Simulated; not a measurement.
Computed with an electronic-structure code, DFT PBE, scalar-relativistic, plane waves, PAW. All cells share a 420 eV cutoff and Γ-centred k meshes spaced at most about 0.3 Å⁻¹ (about 0.25 or finer for metals, 2π included). Cells run with spin keep no moment; the others have no spin polarisation.

All energies are static (0 K, no zero-point motion).

Two relaxed structures of ZrTi3C2:

1.

Space group P6/mmm (No. 191). a = 5.804 Å, b = 5.804 Å, c = 2.914 Å, α = 90.00°, β = 90.00°, γ = 120.00°
```json
{"atom": "Zr", "site": "1b", "symmetry": "6/mmm", "x": "0.0000", "y": "0.0000", "z": "0.5000"}
{"atom": "Ti", "site": "3g", "symmetry": "mmm", "x": "0.5000", "y": "0.0000", "z": "0.5000"}
{"atom": "C", "site": "2c", "symmetry": "-6m2", "x": "0.3333", "y": "0.6667", "z": "0.0000"}
```

2.

Space group P6/mmm (No. 191). a = 5.512 Å, b = 5.512 Å, c = 3.082 Å, α = 90.00°, β = 90.00°, γ = 120.00°
```json
{"atom": "Zr", "site": "1a", "symmetry": "6/mmm", "x": "0.0000", "y": "0.0000", "z": "0.0000"}
{"atom": "Ti", "site": "3g", "symmetry": "mmm", "x": "0.5000", "y": "0.0000", "z": "0.5000"}
{"atom": "C", "site": "2c", "symmetry": "-6m2", "x": "0.3333", "y": "0.6667", "z": "0.0000"}
```

Question: Which is lower in energy, and by how much?

Answer: Cell 2 is lower, by 0.38 eV/atom. Cell 1 has space group P6/mmm (No. 191), 14.2 Å³/atom and no gap on its mesh; cell 2 has space group P6/mmm (No. 191), 13.5 Å³/atom and no gap. Counting C atoms around Ti and Zr (those within 1.25 times the shortest such distance or 1.15 times the sum of covalent radii, 1.27 where that leaves under three; the shortest distance is added where it exceeds 1.18 times the sum of covalent radii), cell 1 has Zr 12 from 3.7 Å, Ti 4 and cell 2 has Zr 6 from 3.2 Å, Ti 4. The denser one is the lower, and pressure would at first widen the difference. Both come from invented guesses. The lowest form computed isn't among them: it has space group P4/mmm (No. 123), 13.9 Å³/atom and lies 110 meV/atom below the best shown.

Cells relaxed within their symmetry can be saddle points. Some candidate types were left out of the draw beforehand, so a known form may be missing.
